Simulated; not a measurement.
**TiSi: what a guessed cell relaxes into**

Where does this trial cell of TiSi go when cell and atoms are let free?

Method: DFT PBE, scalar-relativistic, plane waves, PAW.

### 1 The starting structure

It takes space group P4/mmm (No. 123, tetragonal). Conventional cell: a = 3.704 Å, b = 3.704 Å, c = 14.000 Å, α = 90.00°, β = 90.00°, γ = 90.00°. Ti (site symmetry 4/mmm) has 4 Si at 2.62 Å as nearest neighbours. Around Si (site symmetry 4/mmm) lie 4 Ti at 2.62 Å.

Structure file:

```xyz
2
Lattice="3.7043 0.0000 0.0000 0.0000 3.7043 0.0000 0.0000 0.0000 14.0000" Properties=species:S:1:pos:R:3 pbc="T T F"
Ti    1.8521    1.8521    7.0000
Si    0.0000    0.0000    7.0000
```

A structure generator made this guess: random sheet by layer group and Wyckoff sites. The dimensions are guesses.

Only a and b are periodic; c spans vacuum, so the box's volume, pressure and space group aren't properties of the sheet.

### 2 A first look at the guess

input.yaml

```yaml
crystal:
  lattice:
    - [3.704252, 0.0, 0.0]
    - [0.0, 3.704252, 0.0]
    - [0.0, 0.0, 14.0]
  atoms:
    - { symbol: Ti, position: [0.5, 0.5, 0.5] }
    - { symbol: Si, position: [0.0, 0.0, 0.5] }
  periodic: [true, true, false]
basis:
  ecutwfc: 420
kpoints:
  mp_grid: { grid: [6, 6, 1] }
hamiltonian:
  xc: pbe
scf:
  occupations: { method: gaussian, width: 0.1 }
  lower_state_search: "off"
output:
  forces: true
  stress: true
  eigenvalues: true
```

Run with:

```
$ dft run input.yaml --threads 1 --pin off --max-ram 2048MiB --backend cpu --events-out ev --progress --plain --runs-dir out
```

The program printed, shortened:

```text
Warning: crystal.periodic: the lattice vector that does not repeat stood 0.000° off the slab's normal, 14.000 Å along it as the deck builds it. The run solves the slab on a vector along the normal, 23.800 Å long, with every atom where it was (on the deck's vector they left 14.00 Å outside [...]
Warning: RAYON_NUM_THREADS=1 ignored (pool sized by the plan → 1); use --threads N
[...]
Pseudopotentials: kind: paw
Pseudopotential: Ti, paw, valence charge 12, recommended cutoff 420 eV (normal), Ti.paw
Pseudopotential: Si, paw, valence charge 4, recommended cutoff 420 eV (normal), Si.paw
Functional definition: PBE
[...]
Crystal: 2 atoms, lattice volume = 326.571 Å³
Basis set: ecut = 420 eV, 6399 PW (Γ), exchange–correlation on 50×50×320 points (8 copies of the dense FFT grid, shifted against one another)
Bands: 12, of which v1, the nominal top of the filled ones, is band 8 counted from 1 (7 counted from 0)
Symmetry: 16 space group operations
Space group: P4/mmm (ITA 123), of the structure as read, at distance tolerance 6.9e-5 Å
k-points: 10 of 36
[...]
SCF iter   1: F=—  HF=-3134.064409 eV  |F-HF|=—  |Δ(HF+E_count)|=         —  Δρ=2.58e-3  dr2=3.36e-2  ethr=1.77e-3  ⟨swp⟩=8.3  Hψ=969  notcnv=0
[...]
SCF iter   7: F=-3134.060417 eV  HF=-3134.060417 eV  |F-HF|=1.47e-8  |Δ(HF+E_count)|=   2.04e-7  Δρ=6.73e-7  dr2=1.24e-9  ethr=5.92e-10  ⟨swp⟩=3.9  Hψ=449  notcnv=0
[...]
SCF converged after 7 iterations
Free energy (F): -3134.060417 eV
[...]
E sigma→0 (E₀):  -3134.056799 eV
Entropy (-TS):   -0.007237 eV (-3.619 meV/atom)
Fermi energy:    -4.134025 eV
[...]
--- Forces (eV/Å), atoms counted from 1 ---
  atom   1  Ti     0.00000000     0.00000000     0.00000000
  atom   2  Si     0.00000000    -0.00000000     0.00000000
[...]
--- 2D stress c σ (N/m, compression-positive) ---
       -5.776496       0.000000       0.000000
        0.000000      -5.776496       0.000000
        0.000000       0.000000       0.000000
  P = ½ c Tr σ = -5.7765 N/m
--- Band table (eV; the first three rows and the last of 10) ---
  k-point 0: bands = ["-61.6263", "-38.3474", "-37.6144", "-37.6144", "-12.0419", "-5.3697", "-4.6983", "-4.0069", "-3.4833", "-3.4362", "-3.4362", "-2.2224"]
[...]
```

It took 3.5 s on 1 thread of Arm Neoverse V1, shared host; peak memory 0.43 GiB.

The probe gives largest force 0.00 eV/Å, gap on this mesh none (metal). A cheap, loose relaxation comes first.

### 3 Rough relaxation on the coarse mesh

input.yaml: that of step 2 with these lines changed.

```diff
@@ -22 +22,6 @@
   eigenvalues: true
+relax:
+  adjacent_minimum: "off"
+  f_tol: 0.04
+  max_steps: 70
+  cell: { stress_2d_tol: 0.16 }
```

Run with:

```
$ dft run input.yaml --threads 1 --pin off --max-ram 2048MiB --backend cpu --events-out ev --progress --plain --runs-dir out
```

The program printed:

```text
Warning: crystal.periodic: the lattice vector that does not repeat stood 0.000° off the slab's normal, 14.000 Å along it as the deck builds it. The run solves the slab on a vector along the normal, 23.800 Å long, with every atom where it was (on the deck's vector they left 14.00 Å outside them, and the widest stretch free of ions among them is 0.00 Å). A fractional position that the run reports is one of the run's cell, which starts as this one, and not of the deck's: it goes into a deck with that cell's vectors. The slab on that cell runs as it stands in a deck that lists each atom with its symbol and moment, types crystal.periodic and leaves out crystal.checkpoint, crystal.saddle_side, crystal.structure_sha256, crystal.space_group, crystal.setting, crystal.reduce_to_primitive, crystal.supercell, crystal.defects and each atom's wyckoff. Where those keys changed the vectors of the plane, lay the indices of each lattice_plane and lattice_line anew on these rows. Along the normal they count this vector already. An outside_sphere can name other atoms there (type this run's as sites). In the order of the run's atom list the slab is: crystal.lattice: [[3.704252, 0.0, 0.0], [0.0, 3.704252, 0.0], [0.0, 0.0, 23.8]]; position: [0.5, 0.5, 0.2941176470588235]; position: [0.0, 0.0, 0.2941176470588235];
Warning: RAYON_NUM_THREADS=1 ignored (pool sized by the plan → 1); use --threads N
crystal.periodic: the lattice vector that does not repeat stood 0.000° off the slab's normal, 14.000 Å along it as the deck builds it. The run solves the slab on a vector along the normal, 23.800 Å long, with every atom where it was (on the deck's vector they left 14.00 Å outside them, and the widest stretch free of ions among them is 0.00 Å). A fractional position that the run reports is one of the run's cell, which starts as this one, and not of the deck's: it goes into a deck with that cell's vectors. The slab on that cell runs as it stands in a deck that lists each atom with its symbol and moment, types crystal.periodic and leaves out crystal.checkpoint, crystal.saddle_side, crystal.structure_sha256, crystal.space_group, crystal.setting, crystal.reduce_to_primitive, crystal.supercell, crystal.defects and each atom's wyckoff. Where those keys changed the vectors of the plane, lay the indices of each lattice_plane and lattice_line anew on these rows. Along the normal they count this vector already. An outside_sphere can name other atoms there (type this run's as sites). In the order of the run's atom list the slab is: crystal.lattice: [[3.704252, 0.0, 0.0], [0.0, 3.704252, 0.0], [0.0, 0.0, 23.8]]; position: [0.5, 0.5, 0.2941176470588235]; position: [0.0, 0.0, 0.2941176470588235];
Engine: dft, aarch64-unknown-linux-gnu
[... 4 set-up lines as earlier in the session ...]
  parameter kappa = 0.804
  parameter beta = 0.06672455060314922
  exchange = pbe_x(kappa = kappa, mu = beta*pi^2/3)
  correlation = pbe_c(beta = beta)
Crystal: 2 atoms, lattice volume = 326.571 Å³
Basis set: ecut = 420 eV, 6399 PW (Γ), exchange–correlation on 50×50×320 points (8 copies of the dense FFT grid, shifted against one another)
Bands: 12, of which v1, the nominal top of the filled ones, is band 8 counted from 1 (7 counted from 0)
[... 2 set-up lines as earlier in the session ...]
k-points: 10 of 36
Non-local potential: Ti, projectors of the file, l = 0: 3, l = 1: 2, l = 2: 3, l = 3: 1
Non-local potential: Si, projectors of the file, l = 0: 2, l = 1: 2, l = 2: 2
PAW form: soft (Blöchl's): semilocal exchange-correlation on the pseudo side does not see the compensation charge
PAW one-centre angular grid: Ti, 590 points (default); XC on 64 Gauss nodes
PAW one-centre angular grid: Si, 110 points (default); XC on 64 Gauss nodes
Initial density: superposition of atomic densities (neutral atoms: chi_scale 0, normalization atom), corrected by the library's trained network
Initial wavefunctions: pseudopotential atomic-orbital guess
Functional: x = pbe(κ = 0.804, μ = 0.2195149727645171), c = pbe(β = 0.06672455060314922)
SCF iter   1: F=—  HF=-3134.064409 eV  |F-HF|=—  |Δ(HF+E_count)|=         —  Δρ=2.58e-3  dr2=3.36e-2  ethr=1.77e-3  ⟨swp⟩=8.3  Hψ=969  notcnv=0
preconditioner: auto → LDOS  [insulator: Δε(μ)=0.168 eV  Ē_g=3.975 eV  σ=0.100 eV  W_gap=0.74  n_scr=12 (ndim 8)  ℏωp=5.8 eV  f_vac=0.766  D(μ)=1.09/eV (n_scr^D=4)  ε∞_Penn≈3.1  β→1.0]
SCF iter   2: F=—  HF=-3134.066304 eV  |F-HF|=—  |Δ(HF+E_count)|=   1.89e-3  Δρ=2.62e-3  dr2=3.67e-2  ethr=2.10e-4  ⟨swp⟩=3.8  Hψ=364  notcnv=0
SCF iter   3: F=—  HF=-3134.060613 eV  |F-HF|=—  |Δ(HF+E_count)|=   5.69e-3  Δρ=6.90e-4  dr2=2.54e-3  ethr=2.10e-4  ⟨swp⟩=2.7  Hψ=213  notcnv=0
SCF iter   4: F=—  HF=-3134.060451 eV  |F-HF|=—  |Δ(HF+E_count)|=   1.62e-4  Δρ=1.52e-4  dr2=1.02e-4  ethr=1.59e-5  ⟨swp⟩=2.8  Hψ=178  notcnv=0
SCF iter   5: F=—  HF=-3134.060473 eV  |F-HF|=—  |Δ(HF+E_count)|=   2.19e-5  Δρ=1.90e-5  dr2=5.54e-7  ethr=6.40e-7  ⟨swp⟩=3.1  Hψ=214  notcnv=0
SCF iter   6: F=—  HF=-3134.060417 eV  |F-HF|=—  |Δ(HF+E_count)|=   5.59e-5  Δρ=5.07e-6  dr2=9.47e-8  ethr=6.25e-10  ⟨swp⟩=11.8  Hψ=876  notcnv=0
SCF iter   7: F=-3134.060417 eV  HF=-3134.060417 eV  |F-HF|=1.47e-8  |Δ(HF+E_count)|=   2.04e-7  Δρ=6.73e-7  dr2=1.24e-9  ethr=5.92e-10  ⟨swp⟩=3.9  Hψ=449  notcnv=0
SCF 1 converged in 7 iterations: F = -3134.060417 eV  dr2 = 1.24e-9
relax step   1: F+E_penalty+E_count = -3134.06041744 eV  Δ(F+E_penalty+E_count) = +0.000e0 eV  max|allowed force component| = 7.716e-30 eV/Å  Δτ_max = 0.0000 Å  P = -5.776 N/m  Ω = 326.571 Å³  fix = [c, alpha, beta]  reactions: c +0.000 N/m  (7 SCF iters, dr2 threshold 1.00e-7 eV, accepted)
Crystal: 2 atoms, lattice volume = 295.507 Å³
Basis set: ecut = 420 eV, 5771 PW (Γ), exchange–correlation on 50×50×320 points (8 copies of the dense FFT grid, shifted against one another)
Initial density: handed on by an earlier stage of this run
Initial wavefunctions: those handed on with the density
iter 1 solved again at ethr=4.64e-4 eV; its pass at ethr=3.10e-3 eV (dr2=7.43e-2 eV) is discarded
SCF iter   1: F=—  HF=-3134.414665 eV  |F-HF|=—  |Δ(HF+E_count)|=         —  Δρ=3.54e-3  dr2=7.69e-2  ethr=4.64e-4  ⟨swp⟩=1.9  Hψ=1173  notcnv=0
preconditioner: auto → LDOS  [insulator: Δε(μ)=0.212 eV  Ē_g=4.411 eV  σ=0.100 eV  W_gap=0.85  n_scr=12 (ndim 8)  ℏωp=6.1 eV  f_vac=0.773  D(μ)=0.68/eV (n_scr^D=4)  ε∞_Penn≈2.9  β→1.0]
SCF iter   2: F=—  HF=-3134.389066 eV  |F-HF|=—  |Δ(HF+E_count)|=   2.56e-2  Δρ=2.90e-3  dr2=3.44e-2  ethr=4.64e-4  ⟨swp⟩=3.5  Hψ=243  notcnv=0
SCF iter   3: F=—  HF=-3134.382702 eV  |F-HF|=—  |Δ(HF+E_count)|=   6.36e-3  Δρ=4.20e-4  dr2=7.33e-4  ethr=2.15e-4  ⟨swp⟩=2.8  Hψ=286  notcnv=0
SCF iter   4: F=—  HF=-3134.382898 eV  |F-HF|=—  |Δ(HF+E_count)|=   1.96e-4  Δρ=9.92e-5  dr2=4.73e-5  ethr=4.58e-6  ⟨swp⟩=3.1  Hψ=221  notcnv=0
SCF iter   5: F=—  HF=-3134.382942 eV  |F-HF|=—  |Δ(HF+E_count)|=   4.45e-5  Δρ=4.90e-5  dr2=7.13e-6  ethr=2.96e-7  ⟨swp⟩=2.8  Hψ=224  notcnv=0
iter 6 did not close the SCF: its close was put off until two iterations running show no level that it waits for move by more than its bar (scf_convergence_deferred on its scf_iter line)
SCF iter   6: F=-3134.382943 eV  HF=-3134.382942 eV  |F-HF|=2.16e-7  |Δ(HF+E_count)|=   6.03e-8  Δρ=7.79e-6  dr2=1.35e-7  ethr=1.25e-9  ⟨swp⟩=8.1  Hψ=831  notcnv=0
SCF iter   7: F=-3134.382943 eV  HF=-3134.382943 eV  |F-HF|=2.99e-9  |Δ(HF+E_count)|=   2.81e-7  Δρ=2.35e-6  dr2=1.31e-8  ethr=8.44e-10  ⟨swp⟩=3.5  Hψ=522  notcnv=0
SCF 2 converged in 7 iterations: F = -3134.382943 eV  dr2 = 1.31e-8
relax step   2: F+E_penalty+E_count = -3134.38294265 eV  Δ(F+E_penalty+E_count) = -3.225e-1 eV  max|allowed force component| = 1.627e-30 eV/Å  Δτ_max = 0.0000 Å  P = -1.669 N/m  Ω = 295.507 Å³  energy of the carried Pulay correction = +3.614e-4 eV  fix = [c, alpha, beta]  reactions: c +0.000 N/m  (7 SCF iters, dr2 threshold 2.00e-7 eV, accepted)
Crystal: 2 atoms, lattice volume = 284.136 Å³
Basis set: ecut = 420 eV, 5515 PW (Γ), exchange–correlation on 50×50×320 points (8 copies of the dense FFT grid, shifted against one another)
iter 1 solved again at ethr=8.76e-5 eV; its pass at ethr=3.10e-3 eV (dr2=1.40e-2 eV) is discarded
SCF iter   1: F=—  HF=-3134.405315 eV  |F-HF|=—  |Δ(HF+E_count)|=         —  Δρ=1.52e-3  dr2=1.48e-2  ethr=8.76e-5  ⟨swp⟩=2.0  Hψ=1122  notcnv=0
preconditioner: auto → LDOS  [insulator: Δε(μ)=0.228 eV  Ē_g=4.501 eV  σ=0.100 eV  W_gap=0.89  n_scr=12 (ndim 8)  ℏωp=6.2 eV  f_vac=0.778  D(μ)=1.01/eV (n_scr^D=6)  ε∞_Penn≈2.9  β→1.0]
SCF iter   2: F=—  HF=-3134.399820 eV  |F-HF|=—  |Δ(HF+E_count)|=   5.49e-3  Δρ=8.51e-4  dr2=2.06e-3  ethr=8.76e-5  ⟨swp⟩=2.1  Hψ=179  notcnv=0
SCF iter   3: F=—  HF=-3134.399469 eV  |F-HF|=—  |Δ(HF+E_count)|=   3.51e-4  Δρ=1.22e-4  dr2=5.65e-5  ethr=1.29e-5  ⟨swp⟩=2.7  Hψ=193  notcnv=0
SCF iter   4: F=—  HF=-3134.399498 eV  |F-HF|=—  |Δ(HF+E_count)|=   2.88e-5  Δρ=2.44e-5  dr2=2.55e-6  ethr=3.53e-7  ⟨swp⟩=2.4  Hψ=199  notcnv=0
SCF iter   5: F=—  HF=-3134.399502 eV  |F-HF|=—  |Δ(HF+E_count)|=   3.64e-6  Δρ=1.03e-5  dr2=3.34e-7  ethr=1.25e-9  ⟨swp⟩=11.2  Hψ=809  notcnv=0
SCF iter   6: F=-3134.399502 eV  HF=-3134.399502 eV  |F-HF|=4.04e-8  |Δ(HF+E_count)|=   1.03e-7  Δρ=2.86e-6  dr2=1.76e-8  ethr=1.25e-9  ⟨swp⟩=6.6  Hψ=586  notcnv=0
SCF 3 converged in 6 iterations: F = -3134.399502 eV  dr2 = 1.76e-8
relax step   3: F+E_penalty+E_count = -3134.39950182 eV  Δ(F+E_penalty+E_count) = -1.656e-2 eV  max|allowed force component| = 4.930e-32 eV/Å  Δτ_max = 0.0000 Å  P = +0.659 N/m  Ω = 284.136 Å³  energy of the carried Pulay correction = +5.029e-4 eV  fix = [c, alpha, beta]  reactions: c +0.000 N/m  (6 SCF iters, dr2 threshold 2.00e-7 eV, accepted)
Crystal: 2 atoms, lattice volume = 287.020 Å³
Basis set: ecut = 420 eV, 5563 PW (Γ), exchange–correlation on 50×50×320 points (8 copies of the dense FFT grid, shifted against one another)
iter 1 solved again at ethr=7.12e-6 eV; its pass at ethr=3.10e-3 eV (dr2=1.14e-3 eV) is discarded
SCF iter   1: F=—  HF=-3134.402393 eV  |F-HF|=—  |Δ(HF+E_count)|=         —  Δρ=4.20e-4  dr2=1.13e-3  ethr=7.12e-6  ⟨swp⟩=2.5  Hψ=1005  notcnv=0
preconditioner: auto → LDOS  [insulator: Δε(μ)=0.148 eV  Ē_g=4.401 eV  σ=0.100 eV  W_gap=0.70  n_scr=12 (ndim 8)  ℏωp=6.2 eV  f_vac=0.781  D(μ)=1.86/eV (n_scr^D=8)  ε∞_Penn≈3.0  β→1.0]
SCF iter   2: F=—  HF=-3134.401959 eV  |F-HF|=—  |Δ(HF+E_count)|=   4.33e-4  Δρ=2.12e-4  dr2=6.46e-5  ethr=7.06e-6  ⟨swp⟩=2.9  Hψ=187  notcnv=0
SCF iter   3: F=—  HF=-3134.401992 eV  |F-HF|=—  |Δ(HF+E_count)|=   3.23e-5  Δρ=3.24e-5  dr2=2.87e-6  ethr=4.04e-7  ⟨swp⟩=2.8  Hψ=214  notcnv=0
SCF iter   4: F=—  HF=-3134.401994 eV  |F-HF|=—  |Δ(HF+E_count)|=   2.35e-6  Δρ=6.14e-6  dr2=2.11e-7  ethr=1.25e-9  ⟨swp⟩=10.9  Hψ=772  notcnv=0
SCF iter   5: F=-3134.401994 eV  HF=-3134.401994 eV  |F-HF|=4.20e-8  |Δ(HF+E_count)|=   2.07e-7  Δρ=1.41e-6  dr2=6.85e-9  ethr=1.25e-9  ⟨swp⟩=6.3  Hψ=532  notcnv=0
SCF 4 converged in 5 iterations: F = -3134.401994 eV  dr2 = 6.85e-9
relax step   4: F+E_penalty+E_count = -3134.40199414 eV  Δ(F+E_penalty+E_count) = -2.492e-3 eV  max|allowed force component| = 4.684e-30 eV/Å  Δτ_max = 0.0000 Å  P = +0.016 N/m  Ω = 287.020 Å³  energy of the carried Pulay correction = +4.665e-4 eV  fix = [c, alpha, beta]  reactions: c +0.000 N/m  (5 SCF iters, dr2 threshold 2.00e-7 eV, accepted)
Basis set: ecut = 420 eV, 5563 PW (Γ), exchange–correlation on 48×48×320 points (8 copies of the dense FFT grid, shifted against one another)
Initial wavefunctions: pseudopotential atomic-orbital guess (no wavefunctions were taken with the density)
iter 1 solved again at ethr=2.90e-7 eV; its pass at ethr=3.10e-3 eV (dr2=4.65e-5 eV) is discarded
SCF iter   1: F=—  HF=-3134.401435 eV  |F-HF|=—  |Δ(HF+E_count)|=         —  Δρ=4.15e-5  dr2=5.92e-7  ethr=2.90e-7  ⟨swp⟩=5.4  Hψ=1479  notcnv=0
preconditioner: auto → LDOS  [insulator: Δε(μ)=0.173 eV  Ē_g=4.412 eV  σ=0.100 eV  W_gap=0.78  n_scr=12 (ndim 8)  ℏωp=6.2 eV  f_vac=0.780  D(μ)=1.64/eV (n_scr^D=6)  ε∞_Penn≈3.0  β→1.0]
SCF iter   2: F=—  HF=-3134.401514 eV  |F-HF|=—  |Δ(HF+E_count)|=   7.89e-5  Δρ=1.90e-5  dr2=1.13e-6  ethr=3.70e-9  ⟨swp⟩=3.3  Hψ=253  notcnv=0
SCF iter   3: F=—  HF=-3134.401513 eV  |F-HF|=—  |Δ(HF+E_count)|=   3.33e-7  Δρ=2.78e-6  dr2=1.16e-8  ethr=3.70e-9  ⟨swp⟩=3.0  Hψ=236  notcnv=0
SCF iter   4: F=—  HF=-3134.401513 eV  |F-HF|=—  |Δ(HF+E_count)|=   1.16e-7  Δρ=9.39e-7  dr2=3.31e-9  ethr=7.28e-11  ⟨swp⟩=4.3  Hψ=289  notcnv=0
SCF iter   5: F=—  HF=-3134.401513 eV  |F-HF|=—  |Δ(HF+E_count)|=   1.08e-8  Δρ=4.74e-7  dr2=7.94e-10  ethr=2.07e-11  ⟨swp⟩=2.0  Hψ=140  notcnv=0
SCF iter   6: F=-3134.401513 eV  HF=-3134.401513 eV  |F-HF|=1.90e-10  |Δ(HF+E_count)|=  6.85e-10  Δρ=7.91e-8  dr2=1.61e-11  ethr=1.28e-12  ⟨swp⟩=8.8  Hψ=620  notcnv=0
SCF 5 converged in 6 iterations: F = -3134.401513 eV  dr2 = 1.61e-11
relax step   5: F+E_penalty+E_count = -3134.40151343 eV  Δ(F+E_penalty+E_count) = +4.807e-4 eV  max|allowed force component| = 6.237e-30 eV/Å  Δτ_max = 0.0000 Å  P = +0.017 N/m  Ω = 287.020 Å³  fix = [c, alpha, beta]  reactions: c +0.000 N/m  stress off target by 1.74e-2 N/m on what of the cell is left free  SCF on the basis re-selected at this cell (its energy is not comparable with the rows above)  (6 SCF iters)
basis re-selected at this cell: Δ(F+E_penalty+E_count) = +4.807e-4 eV, ΔP = +0.001 N/m vs the last step (what re-selecting the basis moved, of the pressure what is left beyond the Pulay correction that the steps carried, after the strain that the cell walked since its last selection, with what the two solves' SCF thresholds leave and, on support functions, any second-order correction that the steps lacked; it is no measure of the basis error at this ecutwfc). The dense FFT grid was sized anew with the basis: this SCF ran on 24×24×160 points, the steps before it on 25×25×160, so part of this shift can come from that change (see relax.cell in the input reference). This SCF's stress stands 1.74e-2 N/m from its target on what of the cell is left free (relax.cell.stress_2d_tol is 1.60e-1 N/m) and its largest allowed force component is 6.24e-30 eV/Å (relax.f_tol is 4.00e-2 eV/Å): within both
SCF converged after 6 iterations
Free energy (F): -3134.401513 eV
Harris-Foulkes:  -3134.401513 eV  (|F-HF|=1.90e-10)
Internal energy: -3134.393307 eV  (E = F + TS)
E sigma→0 (E₀):  -3134.397410 eV
Entropy (-TS):   -0.008206 eV (-4.103 meV/atom)
Fermi energy:    -4.049684 eV
--- Per-component energies (eV) ---
  E_band       = -402.922567
  E_kinetic    = 310.942091
  E_local      = -11325.758159  (includes V_loc(G=0)·N_el)
  E_nonlocal   = 35.705223
  E_hartree    = 5458.385905
  E_xc         = -151.501346
  E_vxc        = -166.973689  (∫ρ·V_xc dr)
  E_paw        = -1560.590661  (= ΣΔE_a)
  E_vpaw       = -173.610165  (= ΣTr[D̂ρ^β])
  E_aug_tail   = 0.000123  (compensation charges beyond the density's cutoff)
  E_ewald      = 4098.423517
  E_smearing   = -0.008206  (= −TS)
  E_closure    = 0.000000  (closes the sum)
  Σ components = -3134.401513   (vs F -3134.401513, Δ=0.00e0)
--- Forces (eV/Å), atoms counted from 1 ---
  atom   1  Ti     0.00000000     0.00000000     0.00000000
  atom   2  Si     0.00000000     0.00000000     0.00000000
  max |Σ_I F_I| component: 1.28e-29 eV/Å
--- 2D stress c σ (N/m, compression-positive) ---
        0.017442       0.000000       0.000000
        0.000000       0.017442       0.000000
        0.000000       0.000000       0.000000
  P = ½ c Tr σ = 0.0174 N/m
--- Band table (eV; the first three rows and the last of 10) ---
  k-point 0: bands = ["-61.1615", "-37.9200", "-37.1704", "-37.1704", "-12.4890", "-5.6696", "-4.9718", "-3.9572", "-3.2623", "-3.0763", "-3.0763", "-1.4606"]
  k-point 1: bands = ["-61.1603", "-37.9185", "-37.1899", "-37.1688", "-12.1400", "-5.6677", "-5.3277", "-4.1301", "-3.8190", "-3.0238", "-2.9001", "-2.1302"]
  k-point 2: bands = ["-61.1578", "-37.9157", "-37.2285", "-37.1655", "-11.1954", "-6.7917", "-5.6972", "-5.0140", "-3.4893", "-2.9153", "-2.2194", "-2.1050"]
  k-point 9: bands = ["-61.1522", "-37.9087", "-37.2345", "-37.2345", "-10.3329", "-5.5609", "-5.5609", "-4.1785", "-4.1785", "-3.1046", "-2.4205", "-1.6848"]
--- Relaxed structure (4 steps of the walk, 4 accepted, 1 SCFs on fresh bases) ---
  F+E_penalty+E_count = -3134.40151343 eV   max|allowed force component| = 6.237e-30 eV/Å   (the final SCF, on the basis selected at the relaxed cell)
  cell:  # Å, volume = 287.0203 Å³
    - [3.4727044506197657, 1.4503618811309837e-33, 0.0]
    - [1.4503618811309837e-33, 3.4727044506197657, 0.0]
    - [0.0, 0.0, 23.8]
  atoms:
    - { symbol: Ti, position: [0.5, 0.5, 0.2941176470588235] }
    - { symbol: Si, position: [-3.249525721339071e-36, 3.249525721368625e-36, 0.2941176470588235] }
```

It took 19 s on 1 thread of Arm Neoverse V1, shared host; peak memory 0.45 GiB.

The steps of the relaxation:

```csv
step,energy from step 1 (eV/cell),largest force component (eV/Å),area (Å²)
1,0.0000,0.0000,13.721
2,-0.3225,0.0000,12.416
3,-0.3391,0.0000,11.939
4,-0.3416,0.0000,12.060
5,-0.3411,0.0000,12.060
```

Step 1 is the start. The plane-wave basis is chosen anew at step 5, where the geometry repeats and the energy can jump. The program itself set the box along c to 23.8 Å, to cut off the images.

```csv
,before,after
a (Å),3.704,3.473
b (Å),3.704,3.473
γ (°),90.0,90.0
area (Å²/atom),6.86,6.03
thickness between outermost nuclei (Å),0.00,0.00
shortest distance (Å),2.619,2.456
layer group,p4/mmm (No. 61),p4/mmm (No. 61)
```

(Continued in part 2 of 2.)
